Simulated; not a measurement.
This Si3C structure is the end of a relaxation. The cell was found from a structure generator's guess, not taken from experiment.

Level of theory: DFT PBE, scalar-relativistic, plane waves, PAW. Cutoff 420 eV, Γ-centred mesh, Gaussian smearing, no spin polarisation.

```yaml
crystal:
  lattice:
    - [4.91480, 0.00000, 0.00000]
    - [-2.45740, 4.25634, 0.00000]
    - [0.00000, 0.00000, 2.43311]
  atoms:
    - { symbol: Si, position: [0.50000, 0.00000, 0.00000] }
    - { symbol: Si, position: [0.00000, 0.50000, 0.00000] }
    - { symbol: Si, position: [0.50000, 0.50000, 0.00000] }
    - { symbol: C, position: [0.00000, 0.00000, 0.00000] }
```

Energies over the elements count from the elements' standard structures at the same level, with no fitted energy shifts.

Q: Find its symmetry and describe it.

A: P6/mmm (No. 191). Conventional cell: a = 4.915 Å, c = 2.433 Å. Si has 6 Si at 2.43–2.46 Å and 2 C at 2.46 Å; around C lie 2 C at 2.43 Å and 6 Si at 2.46 Å.

Q: How far does it lie from the elements in energy?

A: +1.22 eV/atom. It can't be a ground state, since the elements alone are lower.

Q: Is it a metal?

A: Yes, bands cross the Fermi level on the 12×12×18 mesh.

The last run used a 12×12×18 mesh (in the run's order of axes) for its 4-atom cell and Gaussian smearing of 0.10 eV. The reference form of C is held partly by dispersion forces, which this level lacks. Symmetry constrained the relaxation, so the result can be a saddle point. Another cell of Si3C relaxed alike, in Pmmn, lies 1.04 eV/atom lower, so this cell isn't the stable form at this level.

Wall time of the runs, where recorded: PBE single point (3 runs, 4 atoms), 1.7 to 6.3 s each; PBE cell relaxation (4 runs, 4 to 8 atoms), 6.2 to 85 s each. They ran on one thread of Arm Neoverse V2. Launch command: `dft run input.yaml --threads 1 --pin off --max-ram 2560MiB --backend cpu --events-out ev --progress --plain --runs-dir out`. The times give a sense of scale, and aren't a controlled comparison. The hosts were shared, so the times are rough. The program was a development build.
